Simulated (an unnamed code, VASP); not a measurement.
# InAs in VASP and in the unnamed code

```
In As
1.0
     4.36519    0.00000    0.00000
    -2.18259    3.78036    0.00000
     0.00000    0.00000    7.17166
In As
2 2
Direct
  0.33333 0.66667 0.00021
  0.66667 0.33333 0.50021
  0.33333 0.66667 0.37479
  0.66667 0.33333 0.87479
```

Alike in both runs: functional PBE; k mesh 12 × 12 × 8; occupations gaussian, width 0.02 eV; no spin polarisation.

The unnamed code relaxed the structure, and its values are those at the end. VASP's run is a single point on that final structure, the one shown.

```csv
,VASP,unnamed code
version,VASP 6.6.1,unnamed code
potentials or method,"VASP PAW PBE potentials, release 64 (In_d, As)","scalar-relativistic, plane waves, PAW"
plane-wave cutoff (eV),520,500
valence electrons in the cell,36,56
```

```csv
,VASP,unnamed code,unnamed code less VASP
gap on the k mesh at the Fermi level (eV),none,none,-
pressure (GPa),0.1,0.0,-0.06
```

A gap of «none» marks a metal or a gap that the smearing closes. The functional is the same, so the differences come from potentials, cutoffs and numerics. The two sets of potentials don't hold the same shells in valence.

Time and hardware:

- unnamed code: 134 s of wall time on 2 threads of an Intel Xeon Platinum 8259CL (Skylake/Cascade Lake), started by `dft run input.yaml --threads 2 --pin off --max-ram 6144MiB --backend cpu --events-out ev --progress --plain --runs-dir out`.

Each time is that of a single run on a shared host, so it is rough. The unnamed code's time covers its whole relaxation, of 6 steps. The unnamed code was a development build. These times show the scale of the cost.
